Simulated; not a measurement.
Computed with an electronic-structure code, DFT PBE, scalar-relativistic, plane waves, PAW. Settings: cutoff 420 eV, Γ-centred meshes spaced at most about 0.3 Å⁻¹, and about 0.25 Å⁻¹ or finer for metals (2π included), Gaussian smearing. No spin polarisation.

Each guess is relaxed in cell and atoms at zero pressure, on a coarse mesh first where it starts far from rest and then on a converged one. The steps can't lower the symmetry of the start, but it can rise. Energies are static (0 K, no zero-point motion).

Two unrelaxed guesses for CsGe3Cl:

A.

```xyz
5
Lattice="4.7088 0.0000 0.0000 0.0000 4.7088 0.0000 0.0000 0.0000 5.0836" Properties=species:S:1:pos:R:3 pbc="T T T"
Cs    2.3544    2.3544    3.1661
Ge    2.3544    0.0000    3.5386
Ge    2.3544    2.3544    0.8264
Ge    0.0000    2.3544    3.5386
Cl    0.0000    0.0000    0.2591
```

B.

```xyz
5
Lattice="3.3667 1.9437 3.9989 -3.3667 1.9437 3.9989 0.0000 -3.8875 3.9989" Properties=species:S:1:pos:R:3 pbc="T T T"
Cs    0.0000    0.0000    5.9983
Ge    0.0000    1.9437    3.9989
Ge   -1.6833   -0.9719    3.9989
Ge    1.6833   -0.9719    3.9989
Cl    0.0000    0.0000    0.0000
```

Task: Where do they end, and which end is lower?

Result: A ends lower, by 0.48 eV/atom. A: P4mm at 22.5 Å³/atom → P4mm at 29.3 Å³/atom; B: R-3m at 31.4 Å³/atom → R-3m at 40.2 Å³/atom. Counting Cs or Ge atoms around Cl (for each partner element, those within 1.25 times its shortest distance or 1.15 times the sum of covalent radii, where it is the nearest in units of that sum or under 1.3; the shortest distance is added where it exceeds 1.18 times the sum of covalent radii), the end of A has Cl 4 and the end of B has Cl 6 from 2.9 Å. End of A. Conventional cell: a = 3.940 Å, c = 9.434 Å. Cs is surrounded by 4 Cl at 3.30 Å, 5 Ge at 3.91–4.09 Å and 4 Cs at 3.94 Å; Ge on a site of symmetry 2mm has 6 Ge at 2.76–2.79 Å, 4 Ge at 3.94 Å and 2 Cs at 4.09 Å; Cl has 4 Cs at 3.30 Å, 4 Ge at 3.51 Å and 4 Cl at 3.94 Å; 1 more site not described. End of B. Conventional cell: a = 5.728 Å, c = 21.225 Å. Around Cs lie 6 Ge at 3.90 Å; Ge has 2 Cl at 2.86 Å, 4 Ge at 2.86 Å and 2 Cs at 3.90 Å; Cl has 6 Ge at 2.86 Å.

Ends held by symmetry can be saddle points.
